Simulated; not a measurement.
Computed with DFT PBE, scalar-relativistic, plane waves, PAW. Settings: cutoff 420 eV, Γ-centred meshes spaced at most about 0.3 Å⁻¹, and about 0.25 Å⁻¹ or finer for metals (2π included), Gaussian smearing. Spin is collinear.

Temperature and zero-point effects are left out.

Two forms of TaTi3N4 were relaxed alike.

A. (parallel moments up to 0.3 μB)

```
CELL_PARAMETERS angstrom
2.91978 0.00000 0.00000
-1.45989 2.52861 0.00000
0.00000 0.00000 11.00579
ATOMIC_POSITIONS crystal
Ta 0.00000 0.00000 0.00000
Ti 0.00000 0.00000 0.25594
Ti 0.00000 0.00000 0.50000
Ti 0.00000 0.00000 0.74406
N 0.66667 0.33333 0.87190
N 0.66667 0.33333 0.12810
N 0.66667 0.33333 0.37655
N 0.66667 0.33333 0.62345
```

B. (parallel moments up to 0.2 μB)

```
CELL_PARAMETERS angstrom
5.83415 0.00000 0.00000
-2.91708 5.05252 0.00000
0.00000 0.00000 2.75479
ATOMIC_POSITIONS crystal
Ta 0.66667 0.33333 0.50000
Ti 0.16300 0.32599 0.50000
Ti 0.16300 0.83700 0.50000
Ti 0.67401 0.83700 0.50000
N 0.00000 0.00000 0.00000
N 0.00078 0.50039 0.00000
N 0.49961 0.99922 0.00000
N 0.49961 0.50039 0.00000
```

Task: Which placement of the atoms is lower in energy, and by how much?

Result: A is lower, by 26 meV/atom. The two share one framework of sites and differ in which element sits where. A has Ta and Ti ordered on tungsten carbide sites, space group P-6m2 (No. 187), 10.2 Å³/atom and no gap on its mesh; B has Ta and Ti ordered on tungsten carbide sites, space group P-6m2 (No. 187), 10.2 Å³/atom and no gap. Counting N atoms around Ta and Ti (those within 1.25 times the shortest such distance or 1.15 times the sum of covalent radii, 1.27 where that leaves under three), A and B both have Ta 6, Ti 6. Both come from invented guesses. The lowest form computed isn't among them: it has Ti and Ta ordered on rock salt sites, space group Pm-3m (No. 221), 9.9 Å³/atom and lies 200 meV/atom below the best shown.

For metals, differences of a few meV/atom aren't resolved. Spin–orbit coupling, which can matter for Ta, is left out. The magnetic state reached may not be the lowest. Cells relaxed within their symmetry can be saddle points.
